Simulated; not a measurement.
Structure search for NbPdSe3

All numbers below come from DFT PBE, scalar-relativistic, plane waves, PAW. All cells share a 420 eV cutoff and Γ-centred k meshes spaced at most about 0.3 Å⁻¹ (about 0.25 or finer for metals, 2π included). Spin is collinear in cells that carry moments; the others ran without spin or lost their moments.

Formation energies are uncorrected and refer to the elements' standard structures at the same level.

These are static total energies at zero pressure. Only the structures computed here compete, so a lower one can exist. No dispersion correction is applied, so the spacing and binding between layers, chains or molecules are poorly described (P4mm, P-6m2), and this can change margins and order among such cells. In P4mm, P-6m2, P6/mmm at 26.7 Å³/atom, Pm-3m an odd number of electrons in the primitive cell allows no gap without spin; a larger cell or a magnetic state could open one. A magnetic state wasn't ruled out in cells without spin, among them P4mm, P-6m2, P6/mmm at 26.7 Å³/atom, Pm-3m. The reference form of Se is held partly by dispersion forces, which this level lacks. Another magnetic order may lie lower.

Invented guesses were relaxed alike, and ends that match in structure, energy and magnetic state were merged. ΔE counts from the first row. Coordination counts Se atoms around Nb and Pd (those within 1.25 times the shortest such distance or 1.15 times the sum of covalent radii, 1.27 where that leaves under three; a plus sign parts nearer from farther groups; the shortest distance is added where it exceeds 1.18 times the sum of covalent radii). The ends were matched against large subsets of the Crystallography Open Database and the Materials Project, so a missing match doesn't prove that a structure is unreported.

| # | reached from | type and space group | atoms | Å³/atom | coordination | ΔE (meV/atom) | gap on mesh (eV) | moments | in databases |
| --- | --- | --- | --- | --- | --- | --- | --- | --- | --- |
| 1 | CsInBr3 type (P4mm) | P4mm (No. 99) | 5 | 31.0 | Nb 1+4, Pd 4 | 0 | 0.00 | none | no match |
| 2 | random cell | P-6m2 (No. 187) | 5 | 28.2 | Nb 6, Pd 3 | 210 | 0.00 | none | no match |
| 3 | random cell | P6/mmm (No. 191) | 5 | 26.7 | Nb 6, Pd 12 from 3.7 Å | 807 | 0.00 | none | no match |
| 4 | GdBPd3 type (Pm-3m) | cubic perovskite, Pm-3m (No. 221) | 5 | 22.5 | Nb 12 from 3.4 Å, Pd 6 | 1040 | 0.00 | none | no match |
| 5 | random cell | P6/mmm (No. 191) | 5 | 27.5 | Nb 12 from 3.8 Å, Pd 6 | 1344 | 0.00 | parallel, 1.9 μB | no match |

The lowest: Space group P4mm (No. 99), tetragonal, a = 4.765 Å, c = 6.835 Å. Nb is surrounded by 1 Se at 2.28 Å and 4 Se at 2.62 Å; around Pd lie 4 Se at 2.55 Å; Se on a site of symmetry 2mm has 2 Pd at 2.55 Å and 2 Nb at 2.62 Å; Se on a site of symmetry 4mm has 1 Nb at 2.28 Å. Its energy over the elements is −0.38 eV/atom. Whether it is stable depends on the other phases of the system, which aren't compared here. An observed structure of this formula, if there is one, may be missing.

```cif
data_structure
_symmetry_space_group_name_H-M 'P4mm'
_symmetry_Int_Tables_number 99
_cell_length_a 4.7650
_cell_length_b 4.7650
_cell_length_c 6.8350
_cell_angle_alpha 90.000
_cell_angle_beta 90.000
_cell_angle_gamma 90.000
_cell_volume 155.19
loop_
_atom_site_label
_atom_site_type_symbol
_atom_site_symmetry_multiplicity
_atom_site_Wyckoff_symbol
_atom_site_fract_x
_atom_site_fract_y
_atom_site_fract_z
_atom_site_occupancy
Nb1 Nb 1 a 0.00000 0.00000 0.71375 1
Pd1 Pd 1 b 0.50000 0.50000 0.68892 1
Se1 Se 2 c 0.00000 0.50000 0.55554 1
Se2 Se 1 a 0.00000 0.00000 0.04794 1
```

The second: Space group P-6m2 (No. 187), hexagonal, a = 3.876 Å, c = 10.838 Å. Nb is surrounded by 6 Se at 2.73 Å; around Pd lie 3 Se at 2.24 Å; Se on a site of symmetry 3m is surrounded by 3 Nb at 2.73 Å and 1 Se at 3.13 Å; around Se on a site of symmetry -6m2 lie 3 Pd at 2.24 Å. Counting Se atoms around Nb and Pd, the first has Nb 1+4, Pd 4 and the second has Nb 6, Pd 3. Cells relaxed within their symmetry can be saddle points.

```
Nb Pd Se
1.0
     3.87646    0.00000    0.00000
    -1.93823    3.35711    0.00000
     0.00000    0.00000   10.83830
Nb Pd Se
1 1 3
Cartesian
  0.0000 0.0000 0.0000
  0.0000 0.0000 5.4192
  0.0000 2.2381 1.5636
  0.0000 2.2381 9.2747
  1.9382 1.1190 5.4192
```

Some structure types and database cells were kept out of the candidates from the start, so a known form may be missing.
